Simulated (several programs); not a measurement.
## Many methods on one cell: NaScSe2 (ordering on rocksalt)

NaScSe2 as one 4-atom ordering (R-3m) on the rocksalt lattice, relaxed with r2SCAN in the unnamed code, was computed with several methods. The symmetry is R-3m (No. 166, trigonal); conventional cell a = 3.927 Å, c = 20.638 Å, 22.96 Å³ an atom. Na has 6 Se at 2.98 Å; Sc has 6 Se at 2.72 Å; Se has 3 Sc at 2.72 Å and 3 Na at 2.98 Å. No spin polarisation. The prototype was imposed, so other structures may be more stable.

```
Na Sc Se
1.0
     1.96333    1.13353    6.87932
    -1.96333    1.13353    6.87932
     0.00000   -2.26706    6.87932
Na Sc Se
1 1 2
Direct
  0.00000 0.00000 0.00000
  0.50000 0.50000 0.50000
  0.23988 0.23988 0.23988
  0.76012 0.76012 0.76012
```

Gaps and times are for a single point on this cell; volume and bulk modulus come from each method's own relaxation or energy curve at fixed shape, which is too stiff where a cell has free coordinates or axes. Times are rough, from shared hosts (Arm Neoverse V1; Intel Xeon Platinum 8259CL CPU @ 2.50GHz). Each method has its own mesh and cell size. A dagger marks a closed or tiny gap in a crystal that DFT finds insulating: a failure of the method or a wrong SCF state. A double dagger marks a value from a curve with shape and coordinates held. A star marks a curve whose lowest point is an end point. PM6 (MOPAC), PM7 (MOPAC), GFN1-xTB (tblite), GFN2-xTB (tblite) treat a cluster of cells at its zone centre, which samples few k points: where these miss a band edge, the gap comes out too large for that reason alone. Gaps from k meshes are read at a limited set of points (mesh, symmetry points, PBE's band edges), so each method's own least gap may be somewhat smaller. xTB and the PM methods were fitted mostly to molecules, and can miss a solid's gap by electronvolts. Minimal bases can be far off for gaps. Times of the plane-wave ladder aren't listed, since it ran on unlike processors and cards. G0W0 is at finite bands, cutoff and mesh. d marks a direct gap, i an indirect one (no mark: not told apart), a dash a value that wasn't computed or didn't pass its checks.

```csv
method,kind,gap (eV),own volume (Å³/atom),bulk modulus (GPa),atoms computed,processor time
light PBE (260 eV and a coarse mesh),light plane-wave,1.26 i,–,–,4,2 s
PBE,semilocal,1.28 i,23.40,55‡,4,–
GFN1-xTB (tblite),tight binding,0.00†,20.24*‡,40*‡,cluster,–
GFN2-xTB (tblite),tight binding,1.98,–,–,cluster,–
PM7 (MOPAC),semi-empirical,7.37,–,–,cluster,–
r2SCAN,semilocal,1.65 i,22.96,60‡,4,–
PBE/SZV (CP2K),small basis,1.18 i,23.10‡,60‡,4,–
PBE/single zeta (GPAW),small basis,1.41 i,–,–,4,–
PM6 (MOPAC),semi-empirical,2.71,–,–,cluster,–
PBE/DZVP (CP2K),small basis,1.32 i,23.55‡,56‡,4,–
G0W0@r2SCAN (140 eV screening cutoff),many-body,2.84,–,–,4,–
G0W0@PBE (210 eV screening cutoff),many-body,2.77,–,–,4,–
```

Against r2SCAN (1.65 eV) and with closed or daggered gaps left aside, the nearest gap at the points sampled is that of PBE/single zeta (GPAW) (-0.24 eV) and the farthest that of PM7 (MOPAC) (+5.72 eV). r2SCAN is only a yardstick of convenience: semilocal gaps usually lie below measured ones, which GLLB-SC and hybrids aim to mend.

Volumes against r2SCAN's: PBE +1.9 %.

Runs without a result: GLLB-SC (GPAW) (single point, out of time).

Spin-orbit coupling is left out.
